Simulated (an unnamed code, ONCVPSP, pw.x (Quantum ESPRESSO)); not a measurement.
## Hf (Z = 72): does the ONCV potential hold in the solid?

hafnium, optimised norm-conserving Vanderbilt (ONCV), made with ONCVPSP 4.0.1.1 (patched build) (PBEsol, scalar-relativistic). Core [Kr] 4d10 4f14, reference 5s2 5p6 5d2 6s2. Waves: 5s+6s: rc 2.15 bohr, ncon 4, nbas 8, qcut 5 1/bohr, 2 projectors; 5p: rc 1.75 bohr, ncon 4, nbas 7, qcut 9.8 1/bohr, 2 projectors, debl 0.8 Ha; 5d: rc 2.70 bohr, ncon 3, nbas 8, qcut 5 1/bohr, 1 projector. Local part: polynomial inside 1.60 bohr (lpopt 5, dvloc0 -1 Ha). Core correction: Teter function, fcfact 4.5, rcfact 1.7.

In the p channel the program set the typed energies aside and used -1.308, 0.250 Ha.

Atomic tests: cutoffs needed: 27 Ha and 33 Ha (the cutoffs (Ha) at which the residual kinetic energy of the hardest occupied pseudo-wave falls to 1 and 0.1 mHa per electron); ghost test: no bound ghost flagged; no localised positive-energy state flagged; configuration tests: 1 of 4 tests not solved or not reliable.

Crystal test: bcc Hf in pw.x 7.5, no spin, 13³ k-points, Fermi–Dirac smearing 0.01 Ry, cutoffs 80/320 Ry. The reference is all-electron LAPW (unnamed code) with the same functional, mesh and smearing; V0 and B0 come from Birch–Murnaghan fits to the pressures at five volumes. Errors are pseudo minus all-electron; Δ is the rms difference of the E(V) curves that follow from these fits, minima aligned, over ±6 % about the mean V0. Mesh and smearing are coarse, so the numbers serve the comparison and aren't converged zero-temperature values; the lattice is a test structure that the element need not adopt.

All-electron: a0 = 3.497 Å (V0 = 21.39 Å³/atom), B0 = 103.7 GPa.

Q: How far does the potential miss the all-electron equation of state?

A: mean pressure error (GPa): -0.90; a0 (Å): 3.487; a0 error (%): -0.29; B0 error (%): -2.3; Δ (meV/atom): 4.2. Atomic configuration tests: 1 of 4 tests not solved or not reliable.

```json
{"V (Å³/atom)": "20.302", "P all-electron (GPa)": "5.88", "P pseudo (GPa)": "4.69"}
{"V (Å³/atom)": "20.836", "P all-electron (GPa)": "2.84", "P pseudo (GPa)": "1.82"}
{"V (Å³/atom)": "21.370", "P all-electron (GPa)": "0.10", "P pseudo (GPa)": "-0.78"}
{"V (Å³/atom)": "21.904", "P all-electron (GPa)": "-2.37", "P pseudo (GPa)": "-3.14"}
{"V (Å³/atom)": "22.439", "P all-electron (GPa)": "-4.60", "P pseudo (GPa)": "-5.28"}
```

Q: At the middle volume, how do free energy and pressure move when the wave cutoff is lowered (ecutrho kept at four times it)?

A:

| cutoff (Ry) | shift of F (meV/atom) | shift of P (GPa) |
| --- | --- | --- |
| 36 | +2019.6 | -41.73 |
| 48 | +416.7 | -14.95 |
| 64 | +25.6 | -1.59 |

The run at the middle volume (84 k-points, 7 iterations) took about 13 s on one core of a shared host (Intel(R) Xeon(R) 6975P-C, 192 threads, 1512 GiB, load 73).
